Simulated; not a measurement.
rocksalt-structured LuN

**The experiment.** The Crystallography Open Database holds a cell as deposited of cubic LuN (space group Fm-3m), temperature not stated (1963): a = 4.766 Å, 13.53 Å³/atom.

Method: HSE06, scalar-relativistic; no spin polarisation; PAW, 420 eV, 8×8×8 k-mesh, Gaussian smearing of 0.05 eV; PAW files: the program's generated set soft_2.

Space group Fm-3m (No. 225). a = 4.757 Å, b = 4.757 Å, c = 4.757 Å, α = 90.00°, β = 90.00°, γ = 90.00°
```
atom  site  symmetry       x       y       z
  Lu    4b      m-3m  0.5000  0.0000  0.0000
   N    4a      m-3m  0.0000  0.0000  0.0000
```

The start was a prototype's sites filled with these elements; the Crystallography Open Database holds the compound in this structure.

The cell above was scaled in volume, its shape and atoms being fixed by the lattice's symmetry. Energies are counted from the cell above.

The volume is at zero pressure for this level.

```tsv
V (Å³/atom)	ΔE (meV/atom)	P (GPa)	gap on the mesh (eV)
12.92	?	?	?
13.19	3.2	3.9	0.82
13.46	0.0	0.0	0.89
13.73	3.0	-3.5	0.96
14.00	11.6	-6.7	1.02
```

(1) Fill in the withheld row.

(2) What do the points give for the equilibrium volume, the bulk modulus and its pressure derivative (third-order Birch–Murnaghan)?

Answers:

(1) ΔE (meV/atom): 13.3, P (GPa): 8.2, gap on the mesh (eV): 0.74.

(2) V0 = 13.46 Å³/atom, B0 = 185 GPa, B0′ = 4.4.

B0·V0 = 184.7 GPa × 13.46 Å³ = 15.51 eV/atom sets the scale: near the minimum ΔE ≈ ½ B0 V0 x², with x = V/V0 − 1, and a pressure of 1.8 GPa squeezes the volume by about 1 %. At the ends of the curve: x = −4.0 % predicts 12.4 meV/atom and the run gives 13.3; x = +4.0 % predicts 12.5 meV/atom and the run gives 11.6. The curve is steeper than the parabola on the compressed side and flatter on the expanded side: the bulk modulus rises with pressure.

**Comparison.** The computed cell (4.757 Å, 13.46 Å³/atom) differs from the database's by −0.5 % in volume, about −0.2 % in length. Agreement this close is partly luck: the calculation is for a static lattice, the crystal has zero-point motion and thermal expansion.

No spin–orbit coupling, a notable omission for heavy elements. Pressures of hybrids are less tightly converged.

Cost: 5 of the runs behind this (HSE06 single point; inputs of 2 atoms) took 24 s to 2.3 min of wall time each (median 24 s), on 4 threads of Arm Neoverse V1. Launch command: `dft run input.yaml --threads 4 --pin off --max-ram 8192MiB --backend cpu --events-out ev --progress --plain --runs-dir out`. The hosts were shared with other jobs. The program was a development build.
